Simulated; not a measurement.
The calculation used DFT PBE, scalar-relativistic, plane waves, PAW. All cells share a 420 eV cutoff and Γ-centred k meshes spaced at most about 0.3 Å⁻¹ (about 0.25 or finer for metals, 2π included). No spin polarisation in the final relaxations.

All energies are static (0 K, no zero-point motion).

Two relaxed structures of TaTi4:

A. Space group Pm-3m (No. 221), cubic, a = 4.530 Å. Around Ti on a site of symmetry 4/mmm lie 2 Ti at 2.26 Å, 4 Ta at 3.20 Å and 8 Ti at 3.20 Å; around Ti on a site of symmetry m-3m lie 6 Ti at 2.26 Å; Ta has 12 Ti at 3.20 Å.

B. Space group Im-3m (No. 229), cubic, a = 6.000 Å. Ti is surrounded by 2 Ta at 2.60 Å and 6 Ti at 3.00 Å; Ta has 8 Ti at 2.60 Å.

Problem. Which form is favoured at zero pressure, and by what margin per atom?

Solution. A is lower, by 81 meV/atom. A has space group Pm-3m (No. 221), 18.6 Å³/atom and no gap on its mesh; B has space group Im-3m (No. 229), 21.6 Å³/atom and no gap. Counting all near atoms (those within 1.25 times the shortest distance at each site; a plus sign parts nearer from farther groups; a slash parts the counts of unlike sites), A has Ta 12+8, Ti 2/6 and B has Ta 8, Ti 2+6. The denser one is the lower, and pressure would at first widen the difference. Even the lower one lies +0.93 eV/atom against the reference forms of the elements (uncorrected), so neither is stable at this level. Both come from invented guesses.

Spin–orbit coupling, which can matter for Ta, is left out. Cells relaxed within their symmetry can be saddle points.

Of two of the runs behind this (PBE cell relaxation; inputs of 5 atoms), the shorter took 11 s of wall time and the longer 12 s, on one thread of Intel Xeon 6975P-C (Granite Rapids). Launch command: `dft run input.yaml --threads 1 --pin off --max-ram 2560MiB --backend cpu --events-out ev --progress --plain --runs-dir out`. The hosts were shared, and the program was a development build.
